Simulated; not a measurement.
Computed with an electronic-structure code, DFT PBE, scalar-relativistic, plane waves, PAW. Cutoff 420 eV, Γ-centred meshes of about 0.25 Å⁻¹ or finer for metals and 0.3 Å⁻¹ for insulators (2π included), Gaussian smearing. No spin polarisation.

Relaxed structures of CaSn₂O₅, with energies over the first row. Coordination counts O atoms around Ca and Sn (those within 1.25 times the shortest such distance or 1.15 times the sum of covalent radii).

| # | form | sites | V (Å³/atom) | coordination | ΔE (meV/atom) |
| --- | --- | --- | --- | --- | --- |
| 1 | Cmcm | Ca 4c; Sn 8f; O 8f, 4c, 8f | 14.8 | Ca 6, Sn 6 | 0 |
| 2 | Pmmn | Ca 2b; Sn 4e; O 4e, 2a, 4e | 14.6 | Ca 8, Sn 5 | 117 |

A further structure, relaxed alike:

Space group P-62m (No. 189). a = 5.760 Å, b = 5.760 Å, c = 3.954 Å, α = 90.00°, β = 90.00°, γ = 120.00°
| atom | site | symmetry | x | y | z |
| --- | --- | --- | --- | --- | --- |
| Ca | 1a | -62m | 0.0000 | 0.0000 | 0.0000 |
| Sn | 2d | -6.. | 0.3333 | 0.6667 | 0.5000 |
| O | 3g | m2m | 0.7131 | 0.0000 | 0.5000 |
| O | 2c | -6.. | 0.3333 | 0.6667 | 0.0000 |

Task: Place it among the others.

Result: It is the highest, 190 meV/atom above row 1, with space group P-62m (No. 189) and 14.2 Å³/atom. Counting O atoms around Ca and Sn, this cell has Ca 6, Sn 5 and row 1 has Ca 6, Sn 6. Ca is surrounded by 6 O at 2.58 Å; Sn is surrounded by 5 O at 1.98–2.07 Å; O on a site of symmetry m2m is surrounded by 2 Sn at 2.07 Å and 2 Ca at 2.58 Å; O on a site of symmetry -6 is surrounded by 2 Sn at 1.98 Å.

With atoms moved at random, row 1 came back. Row 2 and the further cell had no clear such test and can be saddle points.

Time and hardware: 3 of the runs behind this (PBE cell relaxation; inputs of 8 to 16 atoms) took 81 s to 8 min of wall time each, on one thread of Intel Xeon at 2.7 GHz. Launch command: `dft run input.yaml --threads 1 --pin off --max-ram 2560MiB --backend cpu --events-out ev --progress --plain --runs-dir out`. The hosts were shared, so the times are rough. The program was a development build.
